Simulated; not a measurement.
ZnCdSe2, ordered on the zincblende lattice (P-4m2) with 4 atoms a cell, relaxed with r2SCAN. The symmetry is P-4m2 (No. 115, tetragonal); a = 4.151 Å, c = 5.955 Å in the conventional setting, 25.65 Å³ an atom. Zn has 4 Se at 2.47 Å; Se has 2 Zn at 2.47 Å and 2 Cd at 2.64 Å; Cd has 4 Se at 2.64 Å.

The axes x, y and z are those of this cell:
```xyz
4
Lattice="4.1506 0.0000 0.0000 0.0000 4.1506 0.0000 0.0000 0.0000 5.9548" Properties=species:S:1:pos:R:3 pbc="T T T"
Zn    0.0000    0.0000    0.0000
Se    0.0000    2.0753    1.3470
Cd    2.0753    2.0753    2.9774
Se    2.0753    0.0000    4.6078
```

Unstrained: The PBE gap is direct at Γ: 0.788 eV. r2SCAN gives a direct gap of 1.304 eV at Γ. The HSE06 gap is direct at Γ: 1.808 eV. Meshes: PBE 6×6×4, r2SCAN 6×6×4, HSE06 4×4×4. Strains are changes of length per length. After each strain the atoms were relaxed again with r2SCAN within the symmetry that the strain leaves, so tilts or polar shifts that break it weren't tested; points keep the names that they have in the unstrained zone. (Calculated; spin-unpolarised; the phase may be known or hypothetical.)

Problem. Apply uniaxial -0.6 % along x, other directions held. How far does the gap move, against the unstrained cell?

Solution. PBE: the gap goes from 0.788 to 0.785 eV (-0.003 eV); with r2SCAN the top three valence levels at Γ, grouped 2+1 from the top over 152 meV, become 1+1+1 over 180 meV. r2SCAN: the gap goes from 1.304 to 1.302 eV (-0.002 eV). HSE06: the gap goes from 1.808 to 1.807 eV (-0.001 eV). The r2SCAN energy rises by 0.2 meV an atom.

Spin-orbit coupling is left out.

The meshes of the hybrids are coarse, so their gaps aren't converged to the digits shown.

The splittings at Γ are without spin-orbit coupling, which regroups them where it is of like size or larger.

Wall times with 4 atoms in the input: PBE single point, 4.8 s on 4 threads; r2SCAN single point (2 runs), 11 to 31 s each on 2 to 4 threads; PBE band structure, 23 s on 2 threads; PBE relaxation, 45 s on 2 threads; r2SCAN relaxation, 1.9 min on 2 threads; HSE06 single point (2 runs), 81 s to 4 min each on 2 to 4 threads. The processor wasn't recorded. The times give a sense of scale, and aren't a controlled comparison. The program was a development build.
